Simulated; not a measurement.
Method: DFT PBE, scalar-relativistic, plane waves, PAW. Settings: cutoff 420 eV, Γ-centred meshes spaced at most about 0.3 Å⁻¹, and about 0.25 Å⁻¹ or finer for metals (2π included), Gaussian smearing. No spin polarisation.

Each guess is relaxed in cell and atoms at zero pressure, on a coarse mesh first where it starts far from rest and then on a converged one. The steps can't lower the symmetry of the start, but it can rise. Energies are static (0 K, no zero-point motion).

Two unrelaxed guesses for In₂GeS₂:

A.

```
CELL_PARAMETERS angstrom
3.74567 0.00000 0.00000
-1.87283 3.24384 0.00000
0.00000 0.00000 10.15551
ATOMIC_POSITIONS crystal
In 0.66667 0.33333 0.29172
In 0.33333 0.66667 0.70828
Ge 0.00000 0.00000 0.00000
S 0.66667 0.33333 0.87262
S 0.33333 0.66667 0.12738
```

B.

```
CELL_PARAMETERS angstrom
3.91872 0.00000 0.00000
-1.95936 3.39371 0.00000
0.00000 0.00000 9.56832
ATOMIC_POSITIONS crystal
In 0.33333 0.66667 0.34534
In 0.66667 0.33333 0.65466
Ge 0.00000 0.00000 0.50000
S 0.33333 0.66667 0.84441
S 0.66667 0.33333 0.15559
```

**Question.** Where do they end, and which end is lower?

**Answer.** A ends lower, by 76 meV/atom. A: P-3m1 at 24.7 Å³/atom → P-3m1 at 24.7 Å³/atom; B: P-3m1 at 25.4 Å³/atom → P-3m1 at 26.4 Å³/atom. Counting Ge or S atoms around In (for each partner element, those within 1.25 times its shortest distance or 1.15 times the sum of covalent radii, where it is the nearest in units of that sum or under 1.3; a plus sign parts groups by distance over the sum of covalent radii), the end of A has In 3 and the end of B has In 3+3. End of A. Conventional cell: a = 3.911 Å, c = 9.334 Å. In is surrounded by 3 S at 2.85 Å; Ge is surrounded by 6 S at 2.73 Å; S is surrounded by 3 Ge at 2.73 Å and 3 In at 2.85 Å. End of B. Conventional cell: a = 3.807 Å, c = 10.518 Å. In has 3 S at 2.54 Å and 3 Ge at 3.06 Å; Ge is surrounded by 6 In at 3.06 Å; around S lie 3 In at 2.54 Å.

Ends held by symmetry can be saddle points. No dispersion correction is applied, so the spacing and binding between layers, chains or molecules are poorly described (P-3m1 at 26.4 Å³/atom), and this can change margins and order among such cells.
